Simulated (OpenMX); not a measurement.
## PtF2 in OpenMX: the effect of volume scale

The system is PtF2.

```xyz
3
Lattice="2.5702 -1.5756 0.0000 2.5702 1.5756 0.0000 -0.0025 0.0000 3.6245" Properties=species:S:1:pos:R:3 pbc="T T T"
Pt    0.0000    0.0000    0.0000
F     3.5354    0.0000    1.0471
F     1.6025    0.0000    2.5774
```

The cell comes from a database or a generator and needn't be the stable form of this composition.

Alike in all runs:

| Item | Value |
| --- | --- |
| Program | OpenMX 3.8.5 |
| Task | band structure |
| Functional | PBE |
| Potentials or basis | OpenMX 2013 PBE set, Pt7.0-s3p2d2f1, F6.0-s2p2d1, grid cutoff 400 Ry |
| k mesh | 7 × 7 × 5 |
| Occupations | fermi-dirac, width 0.05 eV |
| Spin | no spin polarisation |

```tsv
volume scale	pressure (GPa)	largest force (eV/Å)
0.88	82.1	2.72
0.92	?	?
0.96	48.9	1.33
1	36.7	0.79
1.04	26.8	0.33
1.08	18.7	0.09
```

**Question.** What does the run with volume scale 0.92 give?

**Answer.** Pressure 63.7 GPa; largest force 1.96 eV/Å.

Worked out: A parabola through the other rows of the pressure, of slope -410 GPa per unit of volume scale there, gives 64.4 GPa, against the run's 63.7. A parabola through the other rows of the largest force, of slope -17.7 eV/Å per unit of volume scale there, gives 1.96 eV/Å, against the run's 1.96.

Caveats: the basis of atomic orbitals isn't converged, which shifts pressures, moduli and gaps; forces of over 1 eV/Å show positions far from the minimum, so gaps and moduli don't describe the material at rest (some runs); the cell as given lies far from equilibrium (some runs).

Time and hardware: 6 timed runs behind this (PBE band structure; inputs of 3 atoms) took 1.7 to 2.3 min of wall time each (median 1.9 min), on one thread of Arm Neoverse V2. Launch command: `openmx PtF2.dat -nt 1 > PtF2.std`. The hosts were shared with other jobs.
